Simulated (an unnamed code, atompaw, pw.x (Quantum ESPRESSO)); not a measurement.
**Be: does the PAW (atompaw) potential hold in the solid?**

| Quantity | Value |
| --- | --- |
| Element | beryllium |
| Generator | atompaw 4.2.0.5 |
| Type | PAW |
| Functional | PBE |
| Relativity | scalar-relativistic |
| Frozen core | [He] |
| Valence charge | 2 |
| Reference configuration | 2s2 2p0 |
| Partial waves | 2s (bound): rc 3.00 bohr; 2s channel at 3.1 Ry: rc 3.00 bohr; 2p (bound, empty): rc 3.00 bohr; 2p channel at 1 Ry: rc 3.00 bohr; 3d channel at 0.35 Ry: rc 3.00 bohr; 3d channel at 3.1 Ry: rc 3.00 bohr |
| Local potential | bessel scheme, radius 2.55 bohr |
| Core correction | smooth core density matched at 2.65 bohr |
| Augmentation charge | sinc compensation charge, radius 2.25 bohr; PAW radius 3.00 bohr; waves and projectors: custom rrkj gramschmidtortho |

Atomic tests: cutoffs needed: 6 Ry and 6 Ry (the cutoffs (Ry, on a coarse ladder) from which the occupation-weighted sum of valence levels, in a spherical-Bessel basis at the reference potential, stays within 10 and 1 mRy of its value at 400 Ry); ghost test: no extra level below or beside the all-electron valence levels (s, p, d, f tested) (spherical-Bessel basis up to 400 Ry, 20 bohr box); lowest eigenvalue of the overlap operator: 0.47 (s channel).

Crystal test: fcc Be in pw.x 7.5, no spin, 18³ k-points, Fermi–Dirac smearing 0.01 Ry, cutoffs 40/400 Ry. The reference is all-electron LAPW (unnamed code) with the same functional, mesh and smearing; V0 and B0 come from Birch–Murnaghan fits to the pressures at five volumes. Errors are pseudo minus all-electron; Δ is the rms difference of the E(V) curves that follow from these fits, minima aligned, over ±6 % about the mean V0. Mesh and smearing are coarse, so the numbers serve the comparison and aren't converged zero-temperature values; the lattice is a test structure that the element need not adopt.

```tsv
V (Å³/atom)	P all-electron (GPa)	P pseudo (GPa)
7.518	6.22	11.07
7.716	2.75	6.76
7.914	-0.36	2.91
8.112	-3.15	-0.55
8.310	-5.65	-3.65
```

All-electron: a0 = 3.160 Å (V0 = 7.89 Å³/atom), B0 = 119.0 GPa.

Pseudopotential: mean pressure error (GPa): +3.34; a0 (Å): 3.185; a0 error (%): +0.79; B0 error (%): +14.3; Δ (meV/atom): 5.4. The largest radius (3.00 bohr) exceeds half the bond length (2.11 bohr), so the spheres overlap, which is one possible source of error among others. This is a poor potential for the solid.

Task: At the middle volume, how do free energy and pressure move when the wave cutoff is lowered (ecutrho held at 400 Ry)?

Result:

```csv
cutoff (Ry),shift of F (meV/atom),shift of P (GPa)
18,+0.8,-0.01
24,+0.2,-0.01
32,+0.0,-0.01
```

The run at the middle volume (195 k-points, 6 iterations) took about 14 s on one core of a shared host (Intel(R) Xeon(R) Processor @ 2.60GHz, 24 threads, 32 GiB, load 26).
